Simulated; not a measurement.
This guess for HfTi3N4 is about to be relaxed.

```yaml
crystal:
  lattice:
    - [3.32073, 0.00000, 0.00000]
    - [0.00000, 3.32073, 0.00000]
    - [0.00000, 0.00000, 9.39243]
  atoms:
    - { symbol: Hf, position: [0.00000, 0.00000, 0.50000] }
    - { symbol: Ti, position: [0.00000, 0.00000, 0.00000] }
    - { symbol: Ti, position: [0.50000, 0.50000, 0.25000] }
    - { symbol: Ti, position: [0.50000, 0.50000, 0.75000] }
    - { symbol: N, position: [0.00000, 0.00000, 0.25000] }
    - { symbol: N, position: [0.50000, 0.50000, 0.50000] }
    - { symbol: N, position: [0.00000, 0.00000, 0.75000] }
    - { symbol: N, position: [0.50000, 0.50000, 0.00000] }
```

Method: DFT PBE, scalar-relativistic, plane waves, PAW. Cutoff 420 eV, Gaussian smearing, Γ-centred meshes. Cell and atoms relax first on a coarse mesh and then on a finer one. In between, the cell is made exact in the group found at 0.06 Å. In metals the finer mesh still leaves noise of several meV/atom or more. The steps can't lower the symmetry of their start, moments included. Collinear spin, starting moments 0 -1 -1 1 0 0 0 0 μB in the order of the atoms; they died out on the coarse mesh, so the last step has no spin.

A guess keeps its type if space group and coordination stay and the shape of the cell changes little (axis ratios within about 15 %, angles within 6°); the volume may change.

Problem. Does this structure survive the relaxation?

Solution. It keeps its type. The symmetry stays P4/mmm (No. 123). The volume per atom shrinks by 20.9 %, from 12.9 to 10.2 Å³. The shortest distance goes from 2.35 Å (Hf–N and Ti–N) to 2.05 Å (Ti–N). The ratio c/a of the conventional cell changes by a factor of 1.00. Counting neighbours within 15 % of an atom's shortest distance, the start has Hf 6, N 6, Ti 6 and the end Hf 6, N 6, Ti 6.

Formation energies are uncorrected and refer to the elements' standard structures at the same level (N₂ as a molecule).

Problem. At what energy does it end?

Solution. −1.68 eV/atom. A negative formation energy is needed for stability but isn't enough: competing phases decide.

The last run used a 12×12×6 mesh (in the run's order of axes) for its 8-atom cell and Gaussian smearing of 0.10 eV. These runs have no spin–orbit coupling, which can matter for Hf. A structure relaxed within its symmetry needn't be a true minimum.

Wall-clock times with 8 atoms in the input, where recorded: PBE single point, 1.8 min; PBE cell relaxation (2 runs), 4.1 to 6.5 min each. They ran on one thread of Intel Xeon at 2.5 GHz (Skylake/Cascade Lake). Launch command: `dft run input.yaml --threads 1 --pin off --max-ram 2560MiB --backend cpu --events-out ev --progress --plain --runs-dir out`. The times give a sense of scale, and aren't a controlled comparison. The hosts were shared, and the program was a development build.
